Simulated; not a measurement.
**LaTiO3, single run**

Launch command:

```bash
dft run input.yaml --threads 1 --pin off --max-ram 2560MiB --backend cpu --events-out ev --progress --plain --runs-dir out
```

Input:

```yaml
crystal:
  lattice:
    - [3.927092, 0.0, 0.0]
    - [0.0, 3.927092, 0.0]
    - [0.0, 0.0, 3.927092]
  atoms:
    - { symbol: O, position: [0.5, 0.5, 0.0], spin: 2.0 }
    - { symbol: O, position: [0.0, 0.5, 0.5] }
    - { symbol: O, position: [0.5, 0.0, 0.5] }
    - { symbol: Ti, position: [0.5, 0.5, 0.5] }
    - { symbol: La, position: [0.0, 0.0, 0.0] }
  symmetry: { tolerance: 0.0003 }
kpoints:
  mp_grid: { grid: [5, 5, 5], shift: [0, 0, 0] }
scf:
  occupations: { method: fermi_dirac }
  max_iter: 50
hamiltonian:
  pseudopotentials: { kind: paw }
  xc: r2scan
basis:
  ecutwfc: 500
output:
  forces: true
  stress: true
  eigenvalues: true
```

Origin of the cell: a known structure type with other elements, at an estimated volume, so it need not be a known compound.

Output:

```
Error: inconsistent input (magnetization.spin_polarized): false but per-atom `spin:`, `per_species`, `initial_magnetization`, `magnetic_field`, or `spin_locking` is set
```

Q: What is wrong with this input?

A: It holds a moment without spin polarisation: `magnetization` left out; `crystal.atoms[0].spin` typed as 2.0. The input was rejected before any iteration.

Time and hardware: the run behind this (5 atoms in its input) lasted 0.07 s of wall time on one thread of AMD EPYC 7R43 (Zen 3). The host was shared, so the time is rough. The program was a development build.
